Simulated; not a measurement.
input.yaml

```yaml
crystal:
  lattice:
    - [12.0, 0.0, 0.0]
    - [0.0, 12.3, 0.0]
    - [0.0, 0.0, 12.6]
  atoms:
    - { symbol: I, position: [0.5, 0.5, 0.3936507937] }
    - { symbol: I, position: [0.5, 0.5, 0.6063492063] }
hamiltonian:
  xc: r2scan
  pseudopotentials:
    kind: paw
    paw:
      I: "pseudopotentials/I.paw"
basis:
  ecutwfc: 500
  fft_grid_basis: typed
kpoints:
  mp_grid: { grid: [1, 1, 1], shift: [0, 0, 0] }
magnetization:
  spin_polarized: false
scf:
  occupations: { method: fermi_dirac, width: 0.01 }
relax:
  max_steps: 60
  f_tol: 0.01
```

Terminal output

```
Engine: dft, x86_64-unknown-linux-gnu
Pseudopotentials: kind: paw
Pseudopotential: I, paw, valence charge 17, recommended cutoff 500 eV (meta_gga) 
Functional definition: r2SCAN
  parameter k0 = 0.174
  parameter k1 = 0.065
  parameter a1 = 4.9479
  exchange = r2scan_x(k0 = k0, k1 = k1, a1 = a1)
  correlation = r2scan_c
Crystal: 2 atoms, lattice volume = 1859.760 Å³
Basis set: ecut = 500 eV, 47207 PW (Γ), exchange–correlation on 360×360×384 points (64 copies of the dense FFT grid, shifted against one another)
Bands: 21, of which v1, the nominal top of the filled ones, is band 17 counted from 1 (16 counted from 0)
Symmetry: 8 space group operations
Space group: Pmmm (ITA 47), of the structure as read, at distance tolerance 1.2e-4 Å
k-points: 1
Non-local potential: I, projectors of the file, l = 0: 2, l = 1: 2, l = 2: 2, l = 3: 2
PAW form: soft (Blöchl's): semilocal exchange-correlation on the pseudo side does not see the compensation charge
PAW frozen core: I, regenerated for the run's functional (the file was generated under x = pbe(κ = 0.804, μ = 0.2195149727645171), c = pbe(β = 0.06672455060314922))
PAW one-centre angular grid: I, 590 points (default); XC on 160 Gauss nodes
Initial density: superposition of atomic densities (neutral atoms: chi_scale 0, normalization atom), corrected by the library's trained network
Initial wavefunctions: pseudopotential atomic-orbital guess
Functional: x = r2scan, c = r2scan; τ floored in thin density (d = 2e-4 eV/Å³)
SCF iter   1: F=—  HF=-15055.570359 eV  |F-HF|=—  |Δ(HF+E_count)|=         —  Δρ=6.09e-4  dr2=8.78e-3  dr2_τ=4.77e-3  ethr=1.77e-3  ⟨swp⟩=10.0  Hψ=137  notcnv=0
SCF iter   2: F=—  HF=-15055.574091 eV  |F-HF|=—  |Δ(HF+E_count)|=   3.73e-3  Δρ=3.05e-4  dr2=1.82e-3  dr2_τ=4.35e-5  ethr=2.58e-5  ⟨swp⟩=8.0  Hψ=70  notcnv=0
SCF iter   3: F=—  HF=-15055.574270 eV  |F-HF|=—  |Δ(HF+E_count)|=   1.80e-4  Δρ=1.30e-4  dr2=2.71e-4  dr2_τ=1.28e-5  ethr=5.34e-6  ⟨swp⟩=6.0  Hψ=53  notcnv=0
SCF iter   4: F=—  HF=-15055.574813 eV  |F-HF|=—  |Δ(HF+E_count)|=   5.43e-4  Δρ=4.26e-5  dr2=2.86e-5  dr2_τ=9.91e-7  ethr=7.97e-7  ⟨swp⟩=5.0  Hψ=47  notcnv=0
SCF iter   5: F=—  HF=-15055.575114 eV  |F-HF|=—  |Δ(HF+E_count)|=   3.01e-4  Δρ=9.17e-6  dr2=1.95e-6  dr2_τ=6.92e-8  ethr=7.35e-9  ⟨swp⟩=4.0  Hψ=115  notcnv=0
SCF iter   6: F=-15055.575116 eV  HF=-15055.575113 eV  |F-HF|=2.49e-6  |Δ(HF+E_count)|=   5.27e-7  Δρ=1.77e-6  dr2=6.11e-8  dr2_τ=1.97e-9  ethr=5.74e-9  ⟨swp⟩=4.0  Hψ=101  notcnv=0
SCF 1 converged in 6 iterations: F = -15055.575116 eV  dr2 = 6.11e-8
relax step   1: F+E_penalty+E_count = -15055.57511552 eV  Δ(F+E_penalty+E_count) = +0.000e0 eV  max|allowed force component| = 1.150e-1 eV/Å  Δτ_max = 0.0000 Å  (6 SCF iters, dr2 threshold 2.50e-6 eV, accepted)
Initial density: handed on by an earlier stage of this run
Initial wavefunctions: those handed on with the density
iter 1 solved again at ethr=8.33e-7 eV; its pass at ethr=3.10e-3 eV (dr2=2.83e-4 eV) is discarded
SCF iter   1: F=—  HF=-15055.573576 eV  |F-HF|=—  |Δ(HF+E_count)|=         —  Δρ=1.82e-4  dr2=2.77e-4  dr2_τ=1.13e-3  ethr=8.33e-7  ⟨swp⟩=4.0  Hψ=85  notcnv=0
automatic band count: iteration 1 solves 20 bands in place of 21: the levels show a gap, and the empty bands left out lie too high to hold charge; the band table lists the bands solved (type scf.n_extra_bands for more)
SCF iter   2: F=—  HF=-15055.575412 eV  |F-HF|=—  |Δ(HF+E_count)|=   1.84e-3  Δρ=6.35e-5  dr2=3.16e-5  dr2_τ=1.59e-6  ethr=8.15e-7  ⟨swp⟩=5.0  Hψ=46  notcnv=0
SCF iter   3: F=—  HF=-15055.575464 eV  |F-HF|=—  |Δ(HF+E_count)|=   5.17e-5  Δρ=2.80e-5  dr2=6.04e-6  dr2_τ=1.48e-7  ethr=9.30e-8  ⟨swp⟩=4.0  Hψ=33  notcnv=0
SCF iter   4: F=-15055.575472 eV  HF=-15055.575472 eV  |F-HF|=9.23e-8  |Δ(HF+E_count)|=   8.15e-6  Δρ=5.19e-6  dr2=2.89e-7  dr2_τ=5.31e-9  ethr=2.43e-9  ⟨swp⟩=4.0  Hψ=92  notcnv=0
SCF 2 converged in 4 iterations: F = -15055.575472 eV  dr2 = 2.89e-7
relax step   2: F+E_penalty+E_count = -15055.57547181 eV  Δ(F+E_penalty+E_count) = -3.563e-4 eV  max|allowed force component| = 7.507e-2 eV/Å  Δτ_max = 0.0084 Å  (4 SCF iters, dr2 threshold 8.27e-7 eV, accepted)
SCF iter   1: F=—  HF=-15055.575398 eV  |F-HF|=—  |Δ(HF+E_count)|=         —  Δρ=7.37e-5  dr2=4.50e-5  dr2_τ=1.78e-4  ethr=1.27e-6  ⟨swp⟩=5.0  Hψ=67  notcnv=0
automatic band count: iteration 1 solves 20 bands in place of 21: the levels show a gap, and the empty bands left out lie too high to hold charge; the band table lists the bands solved (type scf.n_extra_bands for more)
SCF iter   2: F=—  HF=-15055.575710 eV  |F-HF|=—  |Δ(HF+E_count)|=   3.13e-4  Δρ=2.51e-5  dr2=4.45e-6  dr2_τ=2.33e-7  ethr=1.32e-7  ⟨swp⟩=4.0  Hψ=50  notcnv=0
SCF iter   3: F=—  HF=-15055.575713 eV  |F-HF|=—  |Δ(HF+E_count)|=   3.18e-6  Δρ=1.06e-5  dr2=8.31e-7  dr2_τ=1.98e-8  ethr=1.31e-8  ⟨swp⟩=2.0  Hψ=27  notcnv=0
SCF iter   4: F=-15055.575714 eV  HF=-15055.575714 eV  |F-HF|=1.29e-8  |Δ(HF+E_count)|=   7.39e-7  Δρ=1.96e-6  dr2=5.04e-8  dr2_τ=9.19e-10  ethr=1.04e-9  ⟨swp⟩=5.0  Hψ=80  notcnv=0
SCF 3 converged in 4 iterations: F = -15055.575714 eV  dr2 = 5.04e-8
relax step   3: F+E_penalty+E_count = -15055.57571413 eV  Δ(F+E_penalty+E_count) = -2.423e-4 eV  max|allowed force component| = 1.721e-3 eV/Å  Δτ_max = 0.0033 Å  (4 SCF iters, dr2 threshold 3.52e-7 eV, accepted)
iter 1 solved again at ethr=1.48e-10 eV; its pass at ethr=3.10e-3 eV (dr2=5.04e-8 eV) is discarded
SCF iter   1: F=—  HF=-15055.575714 eV  |F-HF|=—  |Δ(HF+E_count)|=         —  Δρ=1.96e-6  dr2=5.04e-8  dr2_τ=9.19e-10  ethr=1.48e-10  ⟨swp⟩=1.0  Hψ=64  notcnv=0
automatic band count: iteration 1 solves 20 bands in place of 21: the levels show a gap, and the empty bands left out lie too high to hold charge; the band table lists the bands solved (type scf.n_extra_bands for more)
SCF iter   2: F=-15055.575714 eV  HF=-15055.575714 eV  |F-HF|=1.10e-8  |Δ(HF+E_count)|=   1.81e-8  Δρ=8.69e-7  dr2=7.54e-9  dr2_τ=3.32e-10  ethr=1.48e-10  ⟨swp⟩=5.0  Hψ=69  notcnv=0
SCF 4 converged in 2 iterations: F = -15055.575714 eV  dr2 = 7.54e-9
relax step   4: F+E_penalty+E_count = -15055.57571415 eV  Δ(F+E_penalty+E_count) = -1.619e-8 eV  max|allowed force component| = 1.714e-3 eV/Å  Δτ_max = 0.0000 Å  (2 SCF iters, accepted)
iter 1 solved again at ethr=2.22e-11 eV; its pass at ethr=3.10e-3 eV (dr2=7.55e-9 eV) is discarded
SCF iter   1: F=—  HF=-15055.575714 eV  |F-HF|=—  |Δ(HF+E_count)|=         —  Δρ=8.69e-7  dr2=7.54e-9  dr2_τ=3.32e-10  ethr=2.22e-11  ⟨swp⟩=6.0  Hψ=101  notcnv=0
SCF iter   2: F=-15055.575714 eV  HF=-15055.575714 eV  |F-HF|=3.62e-9  |Δ(HF+E_count)|=   9.16e-9  Δρ=5.11e-7  dr2=2.16e-9  dr2_τ=5.28e-11  ethr=2.22e-11  ⟨swp⟩=5.0  Hψ=66  notcnv=0
SCF 5 converged in 2 iterations: F = -15055.575714 eV  dr2 = 2.16e-9
SCF converged after 2 iterations
Free energy (F): -15055.575714 eV
Harris-Foulkes:  -15055.575714 eV  (|F-HF|=3.62e-9)
Internal energy: -15055.575714 eV  (E = F + TS)
E sigma→0 (E₀):  -15055.575714 eV
Fermi energy:    -4.962161 eV
--- Per-component energies (eV) ---
  E_band       = -1166.945810
  E_kinetic    = 375.403128
  E_local      = -9762.135967  (includes V_loc(G=0)·N_el)
  E_nonlocal   = -182.337584
  E_hartree    = 4757.235249
  E_xc         = -239.596170
  E_vxc        = -277.885574  (∫ρ·V_xc dr)
  E_paw        = -9675.904691  (= ΣΔE_a)
  E_vpaw       = -852.302059  (= ΣTr[D̂ρ^β])
  E_aug_tail   = -0.000062  (compensation charges beyond the density's cutoff)
  E_vtau       = 17.842606  (kinetic-family band-sum trace: ∫τ·v_τ [+ j·A + Jᵃ·Aᵃ] dr)
  E_ewald      = -328.385723
  E_core_change = 0.146106  (= ΣΔE_core)
  E_smearing   = -0.000000  (= −TS)
  E_closure    = 0.000000  (closes the sum)
  Σ components = -15055.575714   (vs F -15055.575714, Δ=0.00e0)
--- Forces (eV/Å), atoms counted from 1 ---
  atom   1  I      0.00000000     0.00000000     0.00168438
  atom   2  I      0.00000000    -0.00000000    -0.00168438
  max |Σ_I F_I| component: 1.29e-26 eV/Å
--- Relaxed structure (4 steps of the walk, 4 accepted, 0 SCFs on fresh bases) ---
  F+E_penalty+E_count = -15055.57571415 eV   max|allowed force component| = 1.714e-3 eV/Å
  atoms:
    - { symbol: I, position: [0.5, 0.49999999999999994, 0.3940549086450176] }
    - { symbol: I, position: [0.5, 0.49999999999999994, 0.6059450913549825] }
```

Launched by

```sh
dft run input.yaml --threads 1 --pin off --max-ram 3584MiB --backend cpu --events-out ev --progress --plain --runs-dir out
```

On 1 thread of Intel(R) Xeon(R) Platinum 8259CL CPU @ 2.50GHz (Skylake/Cascade Lake) (shared host) this took about 280 s of wall time and 280 s of CPU time.
